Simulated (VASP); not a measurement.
# MgS: stacking-fault energies

MgS, F-43m (no. 216), 12 atoms in the cell. PBE, tilted supercell; PAW potentials S, Mg (PBE set).

Layers: 6; Slip plane: (111); Slip vector: 1/6<112>.

## Input

INCAR.step1:
```
  PREC = Accurate
  ENCUT = 390
  EDIFF = 1E-7
  ISMEAR = 0
  SIGMA = 0.05
  ALGO = Normal
  LREAL = False
  LASPH = True
  NELM = 100
  LWAVE = False
  LCHARG = False
  IBRION = 2
  NSW = 30
  ISIF = 3
  EDIFFG = -0.005
  KPAR = 4
```

INCAR.step2:
```
  PREC = Accurate
  ENCUT = 420
  EDIFF = 1E-6
  ISMEAR = 0
  SIGMA = 0.05
  ALGO = Normal
  LREAL = False
  LASPH = True
  NELM = 100
  LWAVE = False
  LCHARG = False
  KPAR = 4
  NCORE = 1
```

INCAR.step3, as INCAR.step2 but for:
```
+ IBRION = 2
+ NSW = 20
+ EDIFFG = -0.02
```

KPOINTS.step1:
```
k-points
0
Gamma
  7 7 7
```

KPOINTS.step2:
```
Automatic mesh
0
Gamma
  7 7 2
  0 0 0
```

POSCAR.step1:
```
MgS
1.0
    0.0000000000      2.8331200500      2.8331200500
    2.8331200500      0.0000000000      2.8331200500
    2.8331200500      2.8331200500      0.0000000000
S Mg
1 1
Direct
    0.7500000000      0.7500000000      0.7500000000
    0.0000000000      0.0000000000      0.0000000000
```

POSCAR.step2:
```
MgS
1.0
    2.8464138231     -2.8464138231      0.0000000000
    0.0000000000      2.8464138231     -2.8464138231
   11.3856552923     11.3856552923     11.3856552923
S Mg
6 6
Direct
    0.6666666670      0.3333333330      0.0208333330
    0.0000000000      0.0000000000      0.1875000000
    0.3333333330      0.6666666670      0.3541666670
    0.6666666670      0.3333333330      0.5208333330
    0.0000000000      0.0000000000      0.6875000000
    0.3333333330      0.6666666670      0.8541666670
    0.6666666670      0.3333333330      0.1458333330
    0.0000000000      0.0000000000      0.3125000000
    0.3333333330      0.6666666670      0.4791666670
    0.6666666670      0.3333333330      0.6458333330
    0.0000000000      0.0000000000      0.8125000000
    0.3333333330      0.6666666670      0.9791666670
```

POSCAR.step3:
```
MgS
1.0
    2.8464138231     -2.8464138231      0.0000000000
    0.0000000000      2.8464138231     -2.8464138231
   10.9112529884     11.6228564442     11.6228564442
S Mg
6 6
Selective dynamics
Direct
    0.6701388890      0.3350694440      0.0208333330  F F T
    0.0312500000      0.0156250000      0.1875000000  F F T
    0.3923611110      0.6961805560      0.3541666670  F F T
    0.7534722220      0.3767361110      0.5208333330  F F T
    0.1145833330      0.0572916670      0.6875000000  F F T
    0.4756944440      0.7378472220      0.8541666670  F F T
    0.6909722220      0.3454861110      0.1458333330  F F T
    0.0520833330      0.0260416670      0.3125000000  F F T
    0.4131944440      0.7065972220      0.4791666670  F F T
    0.7743055560      0.3871527780      0.6458333330  F F T
    0.1354166670      0.0677083330      0.8125000000  F F T
    0.4965277780      0.7482638890      0.9791666670  F F T
```

POSCAR.step4:
```
MgS
1.0
    2.8464138231     -2.8464138231      0.0000000000
    0.0000000000      2.8464138231     -2.8464138231
   10.4368506846     11.8600575961     11.8600575961
S Mg
6 6
Selective dynamics
Direct
    0.6736111110      0.3368055560      0.0208333330  F F T
    0.0625000000      0.0312500000      0.1875000000  F F T
    0.4513888890      0.7256944440      0.3541666670  F F T
    0.8402777780      0.4201388890      0.5208333330  F F T
    0.2291666670      0.1145833330      0.6875000000  F F T
    0.6180555560      0.8090277780      0.8541666670  F F T
    0.7152777780      0.3576388890      0.1458333330  F F T
    0.1041666670      0.0520833330      0.3125000000  F F T
    0.4930555560      0.7465277780      0.4791666670  F F T
    0.8819444440      0.4409722220      0.6458333330  F F T
    0.2708333330      0.1354166670      0.8125000000  F F T
    0.6597222220      0.8298611110      0.9791666670  F F T
```

POSCAR.step5:
```
MgS
1.0
    2.8464138231     -2.8464138231      0.0000000000
    0.0000000000      2.8464138231     -2.8464138231
    9.9624483807     12.0972587480     12.0972587480
S Mg
6 6
Selective dynamics
Direct
    0.6770833330      0.3385416670      0.0208333330  F F T
    0.0937500000      0.0468750000      0.1875000000  F F T
    0.5104166670      0.7552083330      0.3541666670  F F T
    0.9270833330      0.4635416670      0.5208333330  F F T
    0.3437500000      0.1718750000      0.6875000000  F F T
    0.7604166670      0.8802083330      0.8541666670  F F T
    0.7395833330      0.3697916670      0.1458333330  F F T
    0.1562500000      0.0781250000      0.3125000000  F F T
    0.5729166670      0.7864583330      0.4791666670  F F T
    0.9895833330      0.4947916670      0.6458333330  F F T
    0.4062500000      0.2031250000      0.8125000000  F F T
    0.8229166670      0.9114583330      0.9791666670  F F T
```

POSCAR.step6:
```
MgS
1.0
    2.8464138231     -2.8464138231      0.0000000000
    0.0000000000      2.8464138231     -2.8464138231
    9.4880460769     12.3344599000     12.3344599000
S Mg
6 6
Selective dynamics
Direct
    0.6805555560      0.3402777780      0.0208333330  F F T
    0.1250000000      0.0625000000      0.1875000000  F F T
    0.5694444440      0.7847222220      0.3541666670  F F T
    0.0138888890      0.5069444440      0.5208333330  F F T
    0.4583333330      0.2291666670      0.6875000000  F F T
    0.9027777780      0.9513888890      0.8541666670  F F T
    0.7638888890      0.3819444440      0.1458333330  F F T
    0.2083333330      0.1041666670      0.3125000000  F F T
    0.6527777780      0.8263888890      0.4791666670  F F T
    0.0972222220      0.5486111110      0.6458333330  F F T
    0.5416666670      0.2708333330      0.8125000000  F F T
    0.9861111110      0.9930555560      0.9791666670  F F T
```

Commands (each step's output is kept before the next begins):
```
cat potpaw_PBE.64/S/POTCAR potpaw_PBE.64/Mg/POTCAR > POTCAR
cp INCAR.step1 INCAR
cp KPOINTS.step1 KPOINTS
cp POSCAR.step1 POSCAR
mpirun -np 4 vasp_std > vasp.out
rm WAVECAR CHG
cp INCAR.step2 INCAR
cp KPOINTS.step2 KPOINTS
cp POSCAR.step2 POSCAR
mpirun -np 4 vasp_std > vasp.out
rm WAVECAR CHG
cp INCAR.step3 INCAR
cp POSCAR.step3 POSCAR
mpirun -np 4 vasp_std > vasp.out
rm WAVECAR CHG
cp POSCAR.step4 POSCAR
mpirun -np 4 vasp_std > vasp.out
rm WAVECAR CHG
cp POSCAR.step5 POSCAR
mpirun -np 4 vasp_std > vasp.out
rm WAVECAR CHG
cp POSCAR.step6 POSCAR
mpirun -np 4 vasp_std > vasp.out
```

## Result

- Stable fault (mJ/m²): -36
- Highest of the places run (mJ/m²): 762
- Fault area a cell (Å²): 14.033

Energy along the slip:

| Share of the slip vector | mJ/m² |
|---|---|
| 0.00 | 0 |
| 0.25 | 482 |
| 0.50 | 762 |
| 0.75 | 442 |
| 1.00 | -36 |

Limits: the atoms relax along the third lattice vector alone, which leans a little with the slip; the slip tilts the cell and so moves its k mesh: energies under about 10 mJ/m² aren't resolved.

VASP 6.6.1 took 1208 s on 4 cores (Intel Xeon 6975P-C (Granite Rapids)), a shared host.
